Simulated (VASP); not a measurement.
**MgTe in VASP: one cell, several levels of theory**

Aim: gap, levels, forces and stress of MgTe built on the rocksalt prototype, under +1.5 % biaxial strain in x and y, free along z at fixed geometry. Runs: PBE, r2SCAN. The results are then set beside those of the unnamed code for the same cell. This is a trial cell built on a prototype, not taken from a measured structure, and it needn't be the compound's ground state.

Program: VASP 6.6.1. PAW datasets, plane waves. No spin polarisation and no zero-point or thermal motion; the cell was built from a prototype and may be hypothetical.

## Step 1: The cell

The cell comes from an earlier relaxation with r2SCAN in another program, then strained, with the atoms relaxed again.

The symmetry is I4/mmm (No. 139, tetragonal); a = 4.271 Å, c = 5.899 Å in the conventional setting, 26.90 Å³ an atom. Mg has 6 Te at 2.95–3.02 Å; Te has 6 Mg at 2.95–3.02 Å.

As a file:

```cif
data_structure
_symmetry_space_group_name_H-M 'P 1'
_symmetry_Int_Tables_number 1
_cell_length_a 4.2215
_cell_length_b 4.2215
_cell_length_c 4.2710
_cell_angle_alpha 59.612
_cell_angle_beta 59.612
_cell_angle_gamma 60.776
_cell_volume 53.81
loop_
_atom_site_label
_atom_site_type_symbol
_atom_site_fract_x
_atom_site_fract_y
_atom_site_fract_z
_atom_site_occupancy
Mg1 Mg 0.00000 0.00000 0.00000 1
Te1 Te 0.50000 0.50000 0.50000 1
```

## Step 2: Single point with PBE

File INCAR:

```
ENCUT = 520.000000
SIGMA = 0.020000
EDIFF = 1.00e-07
GGA = PE
PREC = Accurate
IBRION = -1
ISIF = 2
ISMEAR = -1
NBANDS = 11
NELM = 120
NSW = 0
LASPH = .TRUE.
LCHARG = .TRUE.
LELF = .TRUE.
LWAVE = .FALSE.
LREAL = .FALSE.
```

File KPOINTS:

```
KPOINTS created by Atomic Simulation Environment
0
Gamma
8 8 8
0 0 0
```

File KPOINTS_OPT:

```
special points
7
Reciprocal
0.0000000000 0.0000000000 0.0000000000 1
0.5000000000 0.0000000000 0.5000000000 1
0.6250000000 0.2500000000 0.6250000000 1
0.3750000000 0.3750000000 0.7500000000 1
0.5000000000 0.5000000000 0.5000000000 1
0.5000000000 0.2500000000 0.7500000000 1
0.5000000000 0.5000000000 0.0000000000 1
```

File POSCAR:

```
Mg Te
 1.0000000000000000
     0.0000000000000000    3.0200353429000000    2.9497061547999999
     3.0200353429000000    0.0000000000000000    2.9497061547999999
     3.0200353429000000    3.0200353429000000    0.0000000000000000
 Mg  Te
   1   1
Cartesian
  0.0000000000000000  0.0000000000000000  0.0000000000000000
  3.0200353428999995  3.0200353428999995  2.9497061547999999
```

The run uses the recommended PBE PAW datasets (8 valence electrons a neutral cell).

Started as:

```
$ mpirun -np 1 vasp_std
```

Standard output, without the iteration lines:

```text
POSCAR found type information on POSCAR MgTe
 POSCAR found :  2 types and       2 ions
 LDA part: xc-table for (Slater+PW92), standard interpolation
 POSCAR, INCAR and KPOINTS ok, starting setup
 FFT: planning ... GRIDC
 FFT: planning ... GRID_SOFT
 FFT: planning ... GRID
 WAVECAR not read
 entering main loop
 Start KPOINTS_OPT (optional k-point list driver)
k-point batch [1-7\7]
```

OSZICAR:

```text
N       E                     dE             d eps       ncg     rms          rms(c)
DAV:   1     0.204099004513E+02    0.20410E+02   -0.30789E+03  1306   0.558E+02
DAV:   2    -0.523384556321E+01   -0.25644E+02   -0.24826E+02  1589   0.834E+01
DAV:   3    -0.647360939720E+01   -0.12398E+01   -0.12377E+01  1599   0.193E+01
DAV:   4    -0.648740412481E+01   -0.13795E-01   -0.13794E-01  1563   0.240E+00
DAV:   5    -0.648765235370E+01   -0.24823E-03   -0.24823E-03  1585   0.302E-01    0.317E+00
DAV:   6    -0.631047879197E+01    0.17717E+00   -0.25947E-01  1420   0.178E+00    0.209E+00
DAV:   7    -0.627045774599E+01    0.40021E-01   -0.18899E-01  1452   0.160E+00    0.861E-01
DAV:   8    -0.626968206724E+01    0.77568E-03   -0.90716E-03  1442   0.467E-01    0.180E-01
DAV:   9    -0.626969671975E+01   -0.14653E-04   -0.31620E-04  1541   0.102E-01    0.714E-02
DAV:  10    -0.626969952285E+01   -0.28031E-05   -0.28999E-05  1454   0.267E-02    0.135E-02
DAV:  11    -0.626970038453E+01   -0.86169E-06   -0.39572E-06  1533   0.106E-02    0.130E-02
DAV:  12    -0.626969975285E+01    0.63168E-06   -0.12863E-07  1486   0.213E-03    0.381E-03
DAV:  13    -0.626969968514E+01    0.67719E-07   -0.24225E-07  1321   0.174E-03
   1 F= -.62696997E+01 E0= -.62696991E+01  d E =-.118780E-05
       N       E                     dE             ncg
DAV:   1     0.903637127987E+03   -0.15050E+04      154
DAV:   2     0.736003009926E+03   -0.16763E+03      181
DAV:   3     0.728540617641E+03   -0.74624E+01      198
DAV:   4     0.728460560571E+03   -0.80057E-01      184
DAV:   5     0.728458541222E+03   -0.20193E-02      197
DAV:   6     0.728458503017E+03   -0.38205E-04      183
DAV:   7     0.728458501600E+03   -0.14167E-05      206
DAV:   8     0.728458501548E+03   -0.52444E-07      167
```

The lines after F= are the extra pass for the points of KPOINTS_OPT, at fixed density; their E is not a total energy.

Parts of OUTCAR:

```text
k-points           NKPTS =     59   k-points in BZ     NKDIM =     59   number of bands    NBANDS=     11

   NELECT =       8.0000    total number of electrons

   dimension x,y,z NGX =    32 NGY =   32 NGZ =   32
   dimension x,y,z NGXF=    64 NGYF=   64 NGZF=   64

  energy-cutoff  :      520.00
  volume of cell :       53.81
      direct lattice vectors                 reciprocal lattice vectors
     0.000000000  3.020035343  2.949706155    -0.165560976  0.165560976  0.169508410
     3.020035343  0.000000000  2.949706155     0.165560976 -0.165560976  0.169508410
     3.020035343  3.020035343  0.000000000     0.165560976  0.165560976 -0.169508410

 k-points in reciprocal lattice and weights: KPOINTS created by Atomic Simulation Env
   0.00000000  0.00000000  0.00000000       0.002
   0.12500000  0.00000000  0.00000000       0.016
   0.25000000  0.00000000  0.00000000       0.016
   0.37500000  0.00000000  0.00000000       0.016
   0.50000000  0.00000000  0.00000000       0.008
   0.12500000  0.12500000  0.00000000       0.004
   0.25000000  0.12500000  0.00000000       0.016
   0.37500000  0.12500000  0.00000000       0.016
[... 51 more k-points ...]

 E-fermi :   4.5383

 k-point     1 :       0.0000    0.0000    0.0000
  band No.  band energies     occupation
      1      -6.9585      2.00000
      2       4.2371      2.00000
      3       4.3788      1.99931
      4       4.3788      1.99931
      5       6.3717      0.00000
      6      10.2913      0.00000
      7      10.2913      0.00000
      8      10.4833      0.00000
      9      12.3630      0.00000
     10      12.3929      0.00000
     11      12.3929      0.00000

 k-point     2 :       0.1250    0.0000    0.0000
  band No.  band energies     occupation
      1      -6.8345      2.00000
      2       3.1278      2.00000
      3       4.2179      2.00000
      4       4.2777      2.00000
      5       7.2732      0.00000
      6      10.1555      0.00000
      7      10.3935      0.00000
      8      10.5792      0.00000
      9      11.1754      0.00000
     10      11.3380      0.00000
     11      12.2369      0.00000

 k-point     3 :       0.2500    0.0000    0.0000
  band No.  band energies     occupation
      1      -6.4978      2.00000
      2       1.4376      2.00000
      3       4.0627      2.00000
      4       4.0631      2.00000
      5       7.7105      0.00000
      6       9.5640      0.00000
      7       9.7844      0.00000
      8      10.7074      0.00000
      9      11.7780      0.00000
     10      12.0167      0.00000
     11      12.0251      0.00000

 k-point     4 :       0.3750    0.0000    0.0000
  band No.  band energies     occupation
      1      -6.0843      2.00000
      2       0.1268      2.00000
      3       3.8783      2.00000
      4       3.9318      2.00000
      5       7.5673      0.00000
      6       8.9018      0.00000
      7       9.1076      0.00000
      8      10.5149      0.00000
      9      13.1571      0.00000
     10      13.6042      0.00000
     11      13.6725      0.00000

 k-point     5 :       0.5000    0.0000    0.0000
  band No.  band energies     occupation
      1      -5.8778      2.00000
      2      -0.3891      2.00000
      3       3.8090      2.00000
      4       3.8827      2.00000
      5       7.4857      0.00000
      6       8.6745      0.00000
      7       8.8743      0.00000
      8      10.3153      0.00000
      9      14.4528      0.00000
     10      15.3635      0.00000
     11      15.4668      0.00000

 k-point     6 :       0.1250    0.1250    0.0000
  band No.  band energies     occupation
      1      -6.7868      2.00000
      2       3.1159      2.00000
      3       3.9905      2.00000
      4       3.9905      2.00000
      5       7.6941      0.00000
      6       9.5714      0.00000
      7      10.1354      0.00000
      8      10.9125      0.00000
      9      10.9125      0.00000
     10      12.5821      0.00000
     11      12.8913      0.00000

 k-point     7 :       0.2500    0.1250    0.0000
  band No.  band energies     occupation
      1      -6.5156      2.00000
      2       1.8624      2.00000
      3       3.6803      2.00000
      4       3.7940      2.00000
      5       8.0499      0.00000
      6       9.2689      0.00000
      7       9.5811      0.00000
      8      10.7183      0.00000
      9      11.7177      0.00000
     10      12.7936      0.00000
     11      12.9438      0.00000

 k-point     8 :       0.3750    0.1250    0.0000
  band No.  band energies     occupation
      1      -6.1196      2.00000
      2       0.5475      2.00000
      3       3.5050      2.00000
      4       3.5110      2.00000
      5       7.6844      0.00000
      6       8.8952      0.00000
      7       9.8572      0.00000
      8      10.7101      0.00000
      9      11.8627      0.00000
     10      14.0661      0.00000
     11      14.3529      0.00000

 k-point     9 :       0.5000    0.1250    0.0000
  band No.  band energies     occupation
      1      -5.8316      2.00000
      2      -0.1845      2.00000
      3       3.1933      2.00000
      4       3.5462      2.00000
      5       7.5681      0.00000
      6       8.6694      0.00000
      7       9.2609      0.00000
      8      11.7367      0.00000
      9      12.4979      0.00000
     10      15.0059      0.00000
     11      15.4590      0.00000

 k-point    10 :      -0.3750    0.1250    0.0000
  band No.  band energies     occupation
      1      -5.9121      2.00000
      2       0.0154      2.00000
      3       3.0160      2.00000
      4       3.7716      2.00000
      5       7.8655      0.00000
      6       8.6200      0.00000
      7       9.0407      0.00000
      8      11.8889      0.00000
      9      13.0136      0.00000
     10      13.3713      0.00000
     11      14.8608      0.00000

 k-point    11 :      -0.2500    0.1250    0.0000
  band No.  band energies     occupation
      1      -6.2792      2.00000
      2       1.0343      2.00000
      3       3.0727      2.00000
      4       4.0934      2.00000
      5       8.4005      0.00000
      6       8.8680      0.00000
      7       9.2337      0.00000
      8      10.8093      0.00000
      9      11.7152      0.00000
     10      12.9070      0.00000
     11      14.3771      0.00000

[... the tables of k-points 12 to 59 left out ...]

  Total       -0.3022803     -0.3022803      0.1955714      0.0000000      0.0000000      0.0000000
  in kB       -9.0009341     -9.0009341      5.8234875      0.0000000      0.0000000      0.0000000
  external PRESSURE =      -4.0594603 kB  Pullay stress =       0.0000000 kB

 POSITION                                       TOTAL-FORCE (eV/Angst)
 -----------------------------------------------------------------------------------
      0.00000      0.00000      0.00000        -0.000000     -0.000000      0.000000
      3.02004      3.02004      2.94971         0.000000      0.000000      0.000000
 -----------------------------------------------------------------------------------
    total drift:                               -0.000000     -0.000000      0.000000

  FREE ENERGIE OF THE ION-ELECTRON SYSTEM (eV)
  ---------------------------------------------------
  free  energy   TOTEN  =        -6.2696996851 eV

  energy  without entropy=       -6.2696984973  energy(sigma->0) =       -6.26969909
```

Hardware: 1 MPI rank of Intel Xeon Platinum 8488C, shared host.

The levels at the points of KPOINTS_OPT are read from vasprun.xml.

Near the gap, in eV above the top of the last filled band v; c is the band after it:

```
point    v−1      v     c   c+1
    Γ   0.00   0.00  1.99  5.91
    X  -1.88  -1.66  0.42  3.15
    U  -3.35  -1.41  1.73  5.21
    K  -3.31  -1.51  1.57  5.06
    L  -0.57  -0.50  3.11  4.30
    W  -3.19  -2.66  3.05  5.12
```

PBE gives an indirect gap of 0.30 eV, from Γ to (0.50, 0.50, 0.00); the least direct gap is 1.99 eV. Pressure: -0.41 GPa; the forces vanish within 0.01 eV/Å.

Axes a, b and c in the maps are those of this run's conventional cell (a, b, c = 4.271, 4.271, 5.899 Å).

Density in a lattice plane of the grid's cell (edges 4.27 and 5.90 Å, at 0.000 of the third edge), which holds Mg and Te.

Ten even steps from '0' (-0.52 e/Å³) to '9' (0.54 e/Å³):
```
555555555555555555
555555555555555555
555555555555555555
665555555555555556
766655555555555666
887765555555556778
999876555555567899
899987655555678999
357997655555679975
026998665556689962
357997655555679975
899987655555678999
999876555555567899
887765555555556778
766655555555555666
665555555555555556
555555555555555555
555555555555555555
555555555555555555
555555555555555555
```
Columns run along the first of these edges and rows up along the second, over one cell in 18 and 20 even steps from the bottom left corner. Atoms in the plane (fractional): Mg at (0.00, 0.00), Te at (0.00, 0.50).

ELF in the same plane.

Values, 12 rows by 8 columns:
```
0.08 0.06 0.14 0.12 0.09 0.12 0.14 0.06
0.64 0.39 0.14 0.06 0.04 0.06 0.14 0.39
0.84 0.73 0.34 0.06 0.02 0.06 0.34 0.73
0.88 0.85 0.69 0.22 0.04 0.22 0.69 0.85
0.71 0.81 0.81 0.46 0.09 0.46 0.81 0.81
0.42 0.73 0.84 0.55 0.12 0.55 0.84 0.73
0.71 0.81 0.81 0.46 0.09 0.46 0.81 0.81
0.88 0.85 0.69 0.22 0.04 0.22 0.69 0.85
0.84 0.73 0.34 0.06 0.02 0.06 0.34 0.73
0.64 0.39 0.14 0.06 0.04 0.06 0.14 0.39
0.08 0.06 0.14 0.12 0.09 0.12 0.14 0.06
0.00 0.02 0.17 0.15 0.12 0.15 0.17 0.02
```
Columns run along the first of these edges and rows up along the second, over one cell in 8 and 12 even steps from the bottom left corner. Atoms in the plane (fractional): Mg at (0.00, 0.00), Te at (0.00, 0.50).

Both are smooth fields of the valence electrons: close to the nuclei they are not physical.

Maxima of ELF outside the ion cores: 0.88 in the shell around Te, 1.1 Å from Te; 0.88 on the Te–Mg line, 1.2 Å from Te.

[end of part 1 of 2]

Wall time of the runs with 2 atoms in the input: PBE single point, 25 s; r2SCAN single point, 67 s. They ran on one MPI rank of Intel Xeon Platinum 8488C. Each time covers all that its run computed. The machines were shared with other jobs.
